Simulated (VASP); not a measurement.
Write the native input for VASP 6.6.1 that does the following.

- Task: single point
- Functional: RPBE
- Potentials or basis: VASP PAW PBE potentials, release 64 (C, F)
- Cutoff: 400 eV
- k mesh: 1 × 1 × 1
- Occupations: gaussian, width 0.01 eV
- Spin: no spin polarisation
- Further INCAR settings: ALGO = Fast; EDIFF = 1e-06; ISYM = 0

The structure of CF4 lies in POSCAR:

```
CF4                                     
1.0
   12.5430149288      0.0000000000      0.0000000000
    0.0000000000     13.0430149288      0.0000000000
    0.0000000000      0.0000000000     13.5430149288
  C               F             
     1     4
Selective dynamics
Direct
     0.4999999938000030    0.5038334516000020    0.5000000197999981   F   F   F
     0.4108550884694914    0.4697829927484808    0.4556695969359835   T   T   T
     0.4803397293119593    0.5202988281619083    0.5963033376919246   T   T   T
     0.5775192676855397    0.4332963784765294    0.4906425858729055   T   T   T
     0.5312876543123739    0.5919520174300607    0.4573850559088912   T   T   T
```

One way to write it, as run:

INCAR

```
PREC = Accurate ; ENCUT = 400
EDIFF = 1E-6 ; ISMEAR = 0
SIGMA = 0.01 ; LREAL = False
LASPH = True ; NELM = 100
ALGO = Fast ; ISIF = 2
LWAVE = False ; LCHARG = False
GGA = RP ; ISYM = 0
```

KPOINTS

```
regular mesh
0
Gamma
  1 1 1
```

Potentials or basis: VASP PAW PBE potentials, release 64 (C, F).

The run is started by

```console
$ cat potpaw_PBE.64/C/POTCAR potpaw_PBE.64/F/POTCAR > POTCAR
$ mpirun -np 1 vasp_gam > vasp.out
```

It gave:

```json
{
 "Largest force": "0.371 eV/Å",
 "Gap between the frontier levels": "9.77 eV"
}
```

Caveat: the PAW data sets were made with another functional, which shifts forces and pressure a little.

It took 71 s on 1 thread of AMD EPYC 9R45 (Zen 5), on a shared host, peak memory 1.1 GiB.
